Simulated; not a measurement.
## ThSi₂: competing structure types

Method: PBE, scalar-relativistic; spin polarisation where moments were expected; PAW, 420 eV, Gaussian smearing of 0.05 eV.

3 relaxed cells of ThSi2 are compared, each from another structure type and at zero pressure. Energies are at 0 K and, with meshes that differ between cells, good to about 5 meV/atom.

| start | final group | ΔE (meV/atom) | V (Å³/atom) | gap (eV) | B0 (GPa) | unlike neighbours of Th | their mean distance (Å) |
| --- | --- | --- | --- | --- | --- | --- | --- |
| AlB2-type | P6/mmm | 0 | 20.46 | metal | 109 | 12 | 3.16 |
| MoSi2-type | I4/mmm | 330 | 20.46 | metal | 93 | 10 | 3.19 |
| fluorite‡ | Fm-3m | 833 | 26.27 | metal | 64 | 8 | 2.95 |

Unlike neighbours are counted within 20 % of the shortest unlike distance from the first Th site.

The lowest is the AlB2-type start (final group P6/mmm), 330 meV/atom under the MoSi2-type start (final group I4/mmm); for scale, kT at 300 K is 26 meV.

The candidates were built on structure types; other structures may lie lower still. ‡ The elastic check found it unstable, so the cell may be held only by its symmetry; for metals the mesh of that check is too coarse to be sure. No mark: no distortion tried lowers the energy by 0.5 meV/atom or more (2 in metals), or none was tried. The heavy elements are treated without spin–orbit coupling. In ThSi2 the metal gives fewer electrons than the anions want; such holes in the anion p band tend to pair the anions or to polarise, which a symmetric cell run without spin polarisation may not show, so these metals and their energies are less sure.

All runs used the PAW datasets of the set soft_2.

Wall time of the runs with 3 atoms in the input, where recorded: PBE single point (10 runs), 5.1 to 46 s each; PBE fixed-volume relaxation (14 runs), 4 to 41 s each. They ran on 2 threads of Arm Neoverse V1 (where recorded). Launch command of the longest: `dft run input.yaml --threads 2 --pin off --max-ram 3072MiB --backend cpu --events-out ev --progress --plain --runs-dir out`. Each time covers all that its run computed. Some hosts were shared, and the program was a development build.
